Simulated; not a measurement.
## Structure relaxation of SrSi

Computed with DFT PBE, scalar-relativistic, plane waves, PAW. Cutoff 420 eV, Γ-centred k mesh, Gaussian smearing, no spin polarisation in the final step.

The start is a random cell of SrSi with space group P2/m (No. 10), drawn with lower limits on the distances.

```
Sr Si
1.0
     4.07013    0.00000    0.00000
     0.00000    4.75208    0.00000
    -0.73673    0.00000    7.22455
Sr Si
2 2
Cartesian
  2.4378 0.0000 6.0287
  0.8956 0.0000 1.1959
  1.7725 2.3760 5.4184
  1.5609 2.3760 1.8061
```

Cell and atoms relax at zero pressure; the relaxation can't lower the symmetry of the start. After a coarse first stage the cell is made exact in the group found at 0.06 Å.

Formation energies are uncorrected and refer to the elements' standard structures at the same level.

Problem. Which crystal results?

Solution. It ends in Pmma (No. 51). Conventional cell: a = 3.973 Å, b = 4.449 Å, c = 7.903 Å. Sr has 6 Si at 3.18–3.34 Å; Si has 2 Si at 2.42 Å.

```cif
data_structure
_symmetry_space_group_name_H-M 'Pmma'
_symmetry_Int_Tables_number 51
_cell_length_a 3.9730
_cell_length_b 4.4489
_cell_length_c 7.9026
_cell_angle_alpha 90.000
_cell_angle_beta 90.000
_cell_angle_gamma 90.000
_cell_volume 139.68
loop_
_atom_site_label
_atom_site_type_symbol
_atom_site_symmetry_multiplicity
_atom_site_Wyckoff_symbol
_atom_site_fract_x
_atom_site_fract_y
_atom_site_fract_z
_atom_site_occupancy
Sr1 Sr 2 e 0.75000 0.00000 0.72672 1
Si1 Si 2 f 0.25000 0.50000 0.58782 1
```

Problem. What are its volume, energy, density and gap?

Solution. The volume per atom is 34.92 Å³. The density is 2.75 g/cm³. The energy over the elements is -0.31 eV/atom and the gap on the 12×10×6 mesh is 0 eV (a metal).

The final run used a 12×10×6 mesh on its 4-atom cell and 0.10 eV smearing. The k mesh leaves about 4 meV/atom of noise in metals. A structure relaxed within its symmetry needn't be a true minimum. The steps took about 8 core-minutes in all.